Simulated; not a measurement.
The calculation used DFT PBE, scalar-relativistic, plane waves, PAW. All cells share a 420 eV cutoff and Γ-centred k meshes spaced about 0.3 Å⁻¹ or finer (0.25 for metals, 2π included). Collinear spin where magnetic atoms keep a moment.

These are static total energies at zero pressure.

Compare these two cells of LaNbF3, each relaxed at this level.

1. (no moments)

```xyz
10
Lattice="2.0059 -5.5204 0.0000 2.0059 5.5204 0.0000 0.0000 0.0000 6.8266" Properties=species:S:1:pos:R:3 pbc="T T T"
La    2.0059    3.2320    1.7066
La    2.0059   -3.2320    5.1199
Nb    0.0000    0.0000    3.4133
Nb    0.0000    0.0000    0.0000
F     2.0059   -3.9481    1.7066
F     2.0059    3.9481    5.1199
F     2.0059    1.3536    3.5679
F     2.0059    1.3536    6.6720
F     2.0059   -1.3536    0.1546
F     2.0059   -1.3536    3.2587
```

2. (ferromagnetic moments up to 0.4 μB)

```xyz
10
Lattice="5.2770 0.0000 0.0000 -2.6385 4.5700 0.0000 0.0000 0.0000 6.9969" Properties=species:S:1:pos:R:3 pbc="T T T"
La    0.0000    3.0467    5.2477
La    2.6385    1.5233    1.7492
Nb    0.0000    0.0000    1.7492
Nb    0.0000    0.0000    5.2477
F     3.8077    0.0000    0.0000
F    -1.9039    3.2976    0.0000
F     0.7346    1.2724    0.0000
F     1.4693    0.0000    3.4985
F    -0.7346    1.2724    3.4985
F     1.9039    3.2976    3.4985
```

Problem. Which is lower in energy, and by how much?

Solution. Cell 2 is lower, by 34 meV/atom. Cell 1 has space group Cmcm (No. 63), 15.1 Å³/atom and no gap on its mesh; cell 2 has space group P6_322 (No. 182), 16.9 Å³/atom and no gap. Counting F atoms around La and Nb (those within 1.25 times the shortest such distance or 1.15 times the sum of covalent radii), cell 1 has La 8, Nb 6 and cell 2 has La 6, Nb 6. Their magnetic states differ too, which can make part of the margin. The lower one is the more open, so pressure narrows the difference. In cell 1, La has 8 F at 2.60–2.70 Å and 2 Nb at 2.85 Å; Nb has 6 F at 2.32–2.42 Å and 2 La at 2.85 Å; F on a site of symmetry m2m has 2 Nb at 2.32 Å, 2 La at 2.60 Å, 4 F at 2.75 Å and 2 F at 3.02 Å; 1 more site not described. In cell 2, around La lie 6 F at 2.60 Å and 3 Nb at 3.05 Å; Nb has 6 F at 2.28 Å and 3 La at 3.05 Å; around F lie 2 Nb at 2.28 Å, 2 F at 2.54 Å and 2 La at 2.60 Å. Both come from trial cells of a structure search, whose lowest cell (P4/nmm, 24.7 Å³/atom) lies 0.43 eV/atom below the lower of the two.

Another magnetic order may lie lower. Cells relaxed within their symmetry can be saddle points. Some types were kept out of the candidates beforehand, so the set may lack a known form.

Time and hardware: 3 of the runs behind this (PBE cell relaxation; inputs of 10 atoms) took 35 s to 4.9 min of wall time each, on one thread of Intel Xeon Gold 6455B (Sapphire Rapids). Launch command: `dft run input.yaml --threads 1 --pin off --max-ram 2560MiB --backend cpu --events-out ev --progress --plain --runs-dir out`. The hosts were shared, and the program was a development build.
